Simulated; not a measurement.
Si2NiPt under compression: one row to predict

The structure comes from a generated guess, relaxed at this level; another structure or a mixture of phases may lie lower.

Theory: DFT PBE, scalar-relativistic, plane waves, PAW. The final run on the 4-atom cell used 420 eV, a Γ-centred 14×14×10 mesh, 0.10 eV smearing and no spin polarisation.

```cif
data_structure
_symmetry_space_group_name_H-M 'P4mm'
_symmetry_Int_Tables_number 99
_cell_length_a 3.3085
_cell_length_b 3.3085
_cell_length_c 4.8847
_cell_angle_alpha 90.000
_cell_angle_beta 90.000
_cell_angle_gamma 90.000
_cell_volume 53.47
loop_
_atom_site_label
_atom_site_type_symbol
_atom_site_symmetry_multiplicity
_atom_site_Wyckoff_symbol
_atom_site_fract_x
_atom_site_fract_y
_atom_site_fract_z
_atom_site_occupancy
Si1 Si 1 b 0.50000 0.50000 0.83542 1
Si2 Si 1 a 0.00000 0.00000 0.14974 1
Ni1 Ni 1 a 0.00000 0.00000 0.67544 1
Pt1 Pt 1 b 0.50000 0.50000 0.33939 1
```

The cell was set to several volumes, with shape and atoms relaxed at each where symmetry leaves them free. Pressure is positive in compression, and energies count from the lowest row. No row has a gap on its mesh.

| row | V (Å³/atom) | P (GPa) | ΔE (meV/atom) |
| --- | --- | --- | --- |
| 1 | 11.763 | 29.23 | 129.1 |
| 2 | 12.164 | ? | ? |
| 3 | 12.565 | 12.04 | 28.2 |
| 4 | 12.966 | 5.49 | 6.6 |
| 5 | 13.367 | -0.01 | 0.0 |
| 6 | 13.768 | -4.59 | 5.9 |
| 7 | 14.169 | -8.41 | 22.3 |
| 8 | 14.704 | -12.54 | 57.6 |

Question: Find B = −V·ΔP/ΔV from rows 4 and 6 and from rows 1 and 3, and from the two its slope B′ and its value B0 at zero pressure.

Answer: Rows 4 and 6 give −(12.966 + 13.768)/2 × (-4.59 − (5.49))/(13.768 − 12.966) = 168.0 GPa at a mean pressure of 0.45 GPa. Rows 1 and 3 give −(11.763 + 12.565)/2 × (12.04 − (29.23))/(12.565 − 11.763) = 260.7 GPa at a mean pressure of 20.63 GPa. So B′ = (260.7 − 168.0)/(20.63 − (0.45)) = 4.59 and B0 = 168.0 − 4.59 × (0.45) = 165.9 GPa. A third-order Birch–Murnaghan fit to all the energies gives B0 = 166.8 GPa and B′ = 5.0.

Question: Estimate the pressure and energy of row 2.

Answer: From row 5, V0 = 13.367 × (1 + (-0.01)/165.9) = 13.366 Å³/atom. Murnaghan's form P = (B0/B′)·[(V0/V)^B′ − 1] gives (165.9/4.59) × [(13.366/12.164)^4.59 − 1] = 19.56 GPa; the computed pressure is 19.88 GPa, so the estimate is off by -0.32 GPa. The work of compression from row 3, with the mean of the two pressures, gives ΔE = 28.2 + (19.56 + 12.04)/2 × (12.565 − 12.164)/160.2 × 1000 = 67.7 meV/atom (1 eV/Å³ = 160.2 GPa); the computed value is 67.9 meV/atom.

These runs have no spin–orbit coupling, which can matter for Pt. Trial moments died out on the coarse mesh, so the last step has no spin; another magnetic start might hold. All volumes keep the k mesh of the relaxed cell. A later test with randomly moved atoms came back to the same energy, though modes that don't fit the test's cell weren't probed.

Wall times with 4 atoms in the input, where recorded: PBE single point, 9.6 s; PBE cell relaxation, 64 s; PBE fixed-volume relaxation (7 runs), 57 to 88 s each. They ran on 4 threads of Intel Xeon at 2.7 GHz. Launch command: `dft run input.yaml --threads 4 --pin off --max-ram 8192MiB --backend cpu --events-out ev --progress --plain --runs-dir out`. The times give a sense of scale, and aren't a controlled comparison. The hosts were shared, and the program was a development build.
